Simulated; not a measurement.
## Kick test of a cell of BeS

The cell was found from a structure generator's guess, not taken from experiment.

Method: DFT PBE, scalar-relativistic, plane waves, PAW. Cutoff 420 eV; k points 4×2×8 on the computed 16-atom cell (Γ-centred); Gaussian smearing, width 0.02 eV; no spin polarisation.

The cell below (16 atoms, space group Pbam (No. 55)) is relaxed within its symmetry.

```
Be S
1.0
     5.73130    0.00000    0.00000
     0.00000   11.95730    0.00000
     0.00000    0.00000    3.45359
Be S
8 8
Direct
  0.83689 0.66691 0.00000
  0.33689 0.83309 0.00000
  0.83891 0.91154 0.50000
  0.33891 0.58846 0.50000
  0.16311 0.33309 0.00000
  0.66311 0.16691 0.00000
  0.16109 0.08846 0.50000
  0.66109 0.41154 0.50000
  0.70824 0.83337 0.00000
  0.20824 0.66663 0.00000
  0.71010 0.58776 0.50000
  0.21010 0.91224 0.50000
  0.29176 0.16663 0.00000
  0.79176 0.33337 0.00000
  0.28990 0.41224 0.50000
  0.78990 0.08776 0.50000
```

For the test it was strained at random (σ = 1.5 % a component), the atoms were moved at random (σ = 0.10 Å), and all was relaxed again on a coarse 4×2×1 mesh (in the run’s order of axes) with 0.10 eV smearing, with no symmetry imposed.

**Question.** Is the structure stable against such a distortion?

**Answer.** It returns, within 1 meV/atom of the unmoved cell on that mesh and with the same symmetry when read at 0.1 Å. So it is stable against the distortions that fit this cell and that this random move excites. Modes that don't fit the cell aren't tested.

Wall-clock times with 16 atoms in the input, where recorded: PBE single point, 2.4 s; PBE cell relaxation (2 runs), 13 to 42 s each. They ran on one thread of Intel Xeon 6975P-C (Granite Rapids). Launch command: `dft run input.yaml --threads 1 --pin off --max-ram 2560MiB --backend cpu --events-out ev --progress --plain --runs-dir out`. The times give a sense of scale, and aren't a controlled comparison. The hosts were shared, and the program was a development build.
